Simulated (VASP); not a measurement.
**SrTe in VASP: how settings move the PBE single point**

The PBE single point of rocksalt SrTe, under +5.0 % strain along z alone is repeated with altered inputs. Which of them can be trusted?

Program: VASP 6.6.1. PAW datasets, plane waves. Computed at 0 K without zero-point motion; spin polarisation is off (in the reference).

## Step 1: The system as given

The cell comes from an earlier relaxation with r2SCAN in another program, then strained, with the atoms relaxed again. Some of the altered inputs switch spin polarisation on.

Space group I4/mmm (No. 139), tetragonal; a = 4.742 Å, c = 7.041 Å in the conventional setting, 39.57 Å³ an atom. Around Sr lie 6 Te at 3.35–3.52 Å; around Te lie 6 Sr at 3.35–3.52 Å.

Coordinates:

```xyz
2
Lattice="0.0000 3.3528 3.5204 3.3528 0.0000 3.5204 3.3528 3.3528 0.0000" Properties=species:S:1:pos:R:3 pbc="T T T"
Sr    0.0000    0.0000    0.0000
Te    3.3528    3.3528    3.5204
```

## Step 2: Reference

The input, INCAR:

```
ENCUT = 520.000000
SIGMA = 0.020000
EDIFF = 1.00e-07
GGA = PE
PREC = Accurate
IBRION = -1
ISIF = 2
ISMEAR = -1
NBANDS = 15
NELM = 120
NSW = 0
LASPH = .TRUE.
LCHARG = .FALSE.
LWAVE = .FALSE.
LREAL = .FALSE.
```

The input, KPOINTS:

```
KPOINTS created by Atomic Simulation Environment
0
Gamma
6 6 6
0 0 0
```

The input, POSCAR:

```
Sr Te
 1.0000000000000000
     0.0000000000000000    3.3527582063999999    3.5203961167000002
     3.3527582063999999    0.0000000000000000    3.5203961167000002
     3.3527582063999999    3.3527582063999999    0.0000000000000000
 Sr  Te
   1   1
Cartesian
  0.0000000000000000  0.0000000000000000  0.0000000000000000
  3.3527582063999999  3.3527582063999999  3.5203961166999997
```

A file KPOINTS_OPT adds named points for the levels; it doesn't enter the self-consistent loop.

Potentials: the recommended PBE PAW datasets, 16 valence electrons.

The run is started by

```bash
$ mpirun -np 1 vasp_std
```

## Step 3: Variant 1

The input, INCAR:

```
SIGMA = 0.020000
EDIFF = 1.00e-07
GGA = PE
PREC = Accurate
IBRION = -1
ISIF = 2
ISMEAR = -1
NBANDS = 15
NSW = 0
LASPH = .TRUE.
LCHARG = .FALSE.
LWAVE = .FALSE.
LREAL = .FALSE.
ENCUT = 500
ALGO = Damped
TIME = 0.4
NELM = 82
```

KPOINTS is that of step 2.

POSCAR is that of step 2.

## Step 4: Variant 2

Edit INCAR of step 2 so:

```diff
@@ -9,3 +9,2 @@
 NBANDS = 15
-NELM = 120
 NSW = 0
@@ -15 +14,4 @@
 LREAL = .FALSE.
+ISPIN = 2
+MAGMOM = 0.5 0.5
+NELM = 64
```

KPOINTS is that of step 2.

POSCAR is that of step 2.

## Step 5: Variant 3

The input, INCAR:

```
ENCUT = 520.000000
EDIFF = 1.00e-07
GGA = PE
PREC = Accurate
IBRION = -1
ISIF = 2
NBANDS = 15
NSW = 0
LASPH = .TRUE.
LCHARG = .FALSE.
LWAVE = .FALSE.
ISMEAR = 0
SIGMA = 0.1
LREAL = .TRUE.
NELM = 66
```

KPOINTS is that of step 2.

POSCAR is that of step 2.

## Step 6: Variant 4

Edit INCAR of step 2 so:

```diff
@@ -9,3 +9,2 @@
 NBANDS = 15
-NELM = 120
 NSW = 0
@@ -15 +14,4 @@
 LREAL = .FALSE.
+NELM = 84
+ISPIN = 2
+MAGMOM = 1.0
```

KPOINTS is that of step 2.

POSCAR is that of step 2.

Before running it: what results should come out? Wanted: for each run, changed; ending; energy change; pressure; electronic steps; usable.

**Answer**, as computed:

| run | changed | ending | energy change (meV/atom) | pressure (GPa) | gap on the mesh (eV; negative: overlap) | electronic steps | time | usable |
| --- | --- | --- | --- | --- | --- | --- | --- | --- |
| ref. | – | converged | 0 | -1.0 | 1.85 | 14 | 15 s | yes |
| 1 | ENCUT = 500, ALGO = Damped, TIME = 0.4, NELM = 82 | converged | 0.0 | -1.0 | 1.85 | 67 | 44 s | yes |
| 2 | ISPIN = 2, MAGMOM = 0.5 0.5, NELM = 64 | converged | 0.0 | -1.0 | – | 16 | 32 s | yes |
| 3 | ISMEAR = 0, SIGMA = 0.1, LREAL = .TRUE., NELM = 66 | converged | -1.3 | -0.6 | 1.85 | 14 | 19 s | no |
| 4 | ISPIN = 2, MAGMOM = 1 | refused | – | – | – | – | 0.4 s | no |

**Reading.** Of 4 altered inputs, 1 gave no result, 1 ended normally on a faulty or unsound input, 2 gave usable results.

Timing: 4 of the runs behind this (VASP; inputs of 2 atoms) took 15 to 44 s of wall time each, on one MPI rank of Intel Xeon 6975P-C. Of these: PBE single point, 15 s. The hosts were shared, so the times are rough.
